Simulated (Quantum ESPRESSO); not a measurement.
Here is a Quantum ESPRESSO 7.5 calculation.

pw.in

```
&CONTROL
  calculation = 'scf'
  prefix = 'pwscf'
  outdir = './tmp'
  pseudo_dir = './pseudo'
  tprnfor = .true.
  tstress = .true.
  disk_io = 'nowf'
/
&SYSTEM
  ibrav = 0
  nat = 3
  ntyp = 2
  ecutwfc = 45
  ecutrho = 360
  nbnd = 22
  occupations = 'smearing'
  smearing = 'gaussian'
  degauss = 0.00367493
  nspin = 2
  starting_magnetization(1) = 0
  starting_magnetization(2) = 0
  tot_magnetization = 0
/
&ELECTRONS
  conv_thr = 1.2d-07
  electron_maxstep = 100
  mixing_beta = 0.7
  mixing_ndim = 20
/
ATOMIC_SPECIES
Nb    92.9064 nb_lda_v1.uspp.F.UPF
Te   127.6000 te_lda_v1.uspp.F.UPF
CELL_PARAMETERS angstrom
   0.0000000000    3.4153846100    3.4153846100
   3.4153846100    0.0000000000    3.4153846100
   3.4153846100    3.4153846100    0.0000000000
ATOMIC_POSITIONS crystal
Nb     0.0000000000    0.0000000000    0.0000000000
Te     0.2500000000    0.2500000000    0.2500000000
Te     0.7500000000    0.7500000000    0.7500000000
K_POINTS automatic
5 5 5 0 0 0
HUBBARD {ortho-atomic}
U Nb-4d 5.0
```

Potentials or basis: GBRV 1.5 LDA.

Launch:

```sh
$ OMP_NUM_THREADS=1 mpirun -n 2 pw.x -nk 2 -in pw.in > pw.out
```

(1) What does it give for the pressure?

Results:

(1) -0.9 GPa.

Caveat: the total moment is fixed, so each spin has its own Fermi level; the U is typed as a test and isn't derived for this compound.

Cost: the LDA+U single point behind this (3 atoms in its input) took 18 s on 2 MPI ranks of Arm Neoverse V2. The host was shared, so the time is rough.
